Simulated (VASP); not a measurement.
Ti2BN:

```xyz
4
Lattice="2.6201 0.0000 0.0000 0.0000 2.6201 0.0000 0.0000 0.0000 5.8422" Properties=species:S:1:pos:R:3 pbc="T T T"
Ti    0.0000    0.0000    4.2230
Ti    0.0000    0.0000    1.6192
B     1.3101    1.3101    2.9211
N     1.3101    1.3101    0.0000
```

The cell was built by a generator and needn't be a form met in nature.

| Quantity | Value |
| --- | --- |
| Program | VASP 6.6.1 |
| Task | relaxation of cell and atoms |
| Functional | PBE |
| Potentials or basis | VASP PAW PBE potentials, release 64 (Ti_sv, B, N) |
| Cutoff | 520 eV |
| k mesh | 6 × 6 × 3 |
| Occupations | gaussian, width 0.15 eV |
| Spin | no spin polarisation |

At the start: pressure 11.4 GPa; volume 10.03 Å³/atom.

**Question.** How do energy, volume and symmetry change on relaxing?

**Answer.** Over 8 steps the energy falls by 481.7 meV/atom and the volume is 10.04 Å³/atom (+0.1 %); space group P4/mmm (No. 123, to 0.05 Å).

Step by step:
```
step  energy change (eV)  largest force (eV/Å)  pressure (GPa)  volume (Å³)
   1              0.0000                5.2828           11.36        40.11
   2             -1.5769                1.2757          -18.08        44.37
   3             -1.5812                1.1459          -18.13        44.55
   4             -1.5999                2.7592           15.36        38.25
   5             -1.9022                0.4640           -4.50        41.07
   6             -1.9023                0.5147           -3.95        41.00
   7             -1.9228                0.1449            0.96        39.84
   8             -1.9267                0.0400            0.04        40.16
```

Final structure:
```cif
data_structure
_symmetry_space_group_name_H-M 'P 1'
_symmetry_Int_Tables_number 1
_cell_length_a 2.6085
_cell_length_b 2.6085
_cell_length_c 5.9015
_cell_angle_alpha 90.000
_cell_angle_beta 90.000
_cell_angle_gamma 90.000
_cell_volume 40.16
loop_
_atom_site_label
_atom_site_type_symbol
_atom_site_fract_x
_atom_site_fract_y
_atom_site_fract_z
_atom_site_occupancy
Ti1 Ti 0.00000 0.00000 0.77695 1
Ti2 Ti 0.00000 0.00000 0.22305 1
B1 B 0.50000 0.50000 0.50000 1
N1 N 0.50000 0.50000 0.00000 1
```

Caveat: the k mesh is coarse (spacing up to 0.40 Å⁻¹), so the values aren't converged.

Run time: the PBE cell relaxation behind this (4 atoms in its input) took 64 s on one MPI rank of Intel Xeon Platinum 8559C (Emerald Rapids). Command: `mpirun -np 1 vasp_std > vasp.out`. The host was shared, so the time is rough.
